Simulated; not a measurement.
Mg₂C, Mg₂Ge, Mg₂Sn: one prototype (antifluorite), with C, Ge, Sn on the same site. Each was relaxed with r2SCAN in a plane-wave code, and the gaps are read on those cells (d direct, i indirect). All cells are spin-unpolarised, without nuclear motion, and some may be hypothetical.

| compound | a (Å) | gap, PBE (eV) | gap, r2SCAN (eV) | gap, HSE06 (eV) |
| --- | --- | --- | --- | --- |
| Mg₂C | 5.422 | 0.74 i (K–Γ (0.90) → X) | 1.11 i (K–Γ (0.90) → X) | 1.40 i (K–Γ (0.90) → X) |
| Mg₂Sn | 6.760 | none (overlap 0.15) | 0.19 i (Γ → X) | 0.20 i (Γ → X) |

Q: Fill in the row for Mg₂Ge.

A:

| compound | a (Å) | gap, PBE (eV) | gap, r2SCAN (eV) | gap, HSE06 (eV) |
| --- | --- | --- | --- | --- |
| Mg₂Ge | 6.366 | 0.14 i (Γ → X) | 0.44 i (Γ → X) | 0.51 i (Γ → X) |

Ge has 8 Mg at 2.76 Å; Mg has 4 Ge at 2.76 Å.

Spin-orbit coupling is left out, which matters wherever the heavy atoms make up the band edges.

Overlapping bands make a metal at that level, for which these meshes are coarse; small forces, stresses and energy differences are uncertain. A small overlap in a semilocal functional can be an artefact that a hybrid or GW lifts.

Where an edge lies off the special points, it is a point of the mesh or the k point where a search put PBE's edge or least direct gap, reused for the other functionals, whose own edges may lie a little apart.

The meshes of the hybrids are coarse, so their gaps aren't converged to the digits shown.

Run times: 16 timed runs behind this (inputs of 3 atoms) took 0.6 to 74 s of wall time each (median 4 s), on 2 to 4 threads of AMD EPYC 7R13 (Zen 3) or AMD EPYC 9R45 (Zen 5), where recorded. Among them: PBE band structure (3 runs), 0.6 to 2.2 s each; HSE06 single point (3 runs), 10 to 74 s each. The times give a sense of scale, and aren't a controlled comparison. Some hosts were shared, and the program was a development build.
